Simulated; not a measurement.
**ScAs: a single-point run**

Aim: a sound single-point run of ScAs. The structure is shown as the input types it.

Method: density functional or hybrid calculation with the settings of its input, plane waves (as first typed).

7 further runs of the same task are left out: 1 for a known fault of the program, 6 that didn't finish.

### Step 1. Starting point

Symmetry: Fm-3m, No. 225, cubic system. Conventional cell: a = 5.474 Å, b = 5.474 Å, c = 5.474 Å, α = 90.00°, β = 90.00°, γ = 90.00°. Sc (site symmetry m-3m) is surrounded by 6 As at 2.74 Å. As (site symmetry m-3m) has 6 Sc at 2.74 Å as nearest neighbours.

As a file:

```xyz
2
Lattice="0.0000 2.7371 2.7371 2.7371 0.0000 2.7371 2.7371 2.7371 0.0000" Properties=species:S:1:pos:R:3 pbc="T T T"
Sc    0.0000    0.0000    0.0000
As    2.7371    2.7371    2.7371
```

### Step 2. Input and run

input.yaml

```yaml
crystal:
  lattice:
    - [0.0, 2.7371433434, 2.7371433434]
    - [2.7371433434, 0.0, 2.7371433434]
    - [2.7371433434, 2.7371433434, 0.0]
  atoms:
    - { symbol: Sc, position: [0.0, 0.0, 0.0] }
    - { symbol: As, position: [0.5, 0.5, 0.5] }
kpoints:
  mp_grid: { grid: [6, 6, 6] }
hamiltonian:
  xc: r2scan
scf:
  occupations: { method: fermi_dirac, width: 0.02 }
  n_extra_bands: 4
  max_iter: 77
output:
  forces: true
  stress: true
  eigenvalues: true
basis:
  ecutwfc: 80
```

Started as:

```bash
> dft run input.yaml --threads 4 --pin off --max-ram 3686MiB --backend cpu --events-out ev --progress --plain --runs-dir out
```

What happens when this is run?

The program finished normally, with warnings (cutoff below recommended). It gives a pressure of -157 GPa, which is large.

The suspect setting: basis.ecutwfc is 80. With so few plane waves the basis is incomplete by a wide margin. The potentials' recommended cutoff is 500 eV.

The test: delete basis.ecutwfc (the default then holds).

Timing: of two timed runs behind this (inputs of 2 atoms), the shorter took 0.39 s of wall time and the longer 0.96 s, on 4 threads of Arm Neoverse V1. Among them: r2SCAN single point, 0.96 s. The hosts were shared, so the times are rough. The program was a development build.
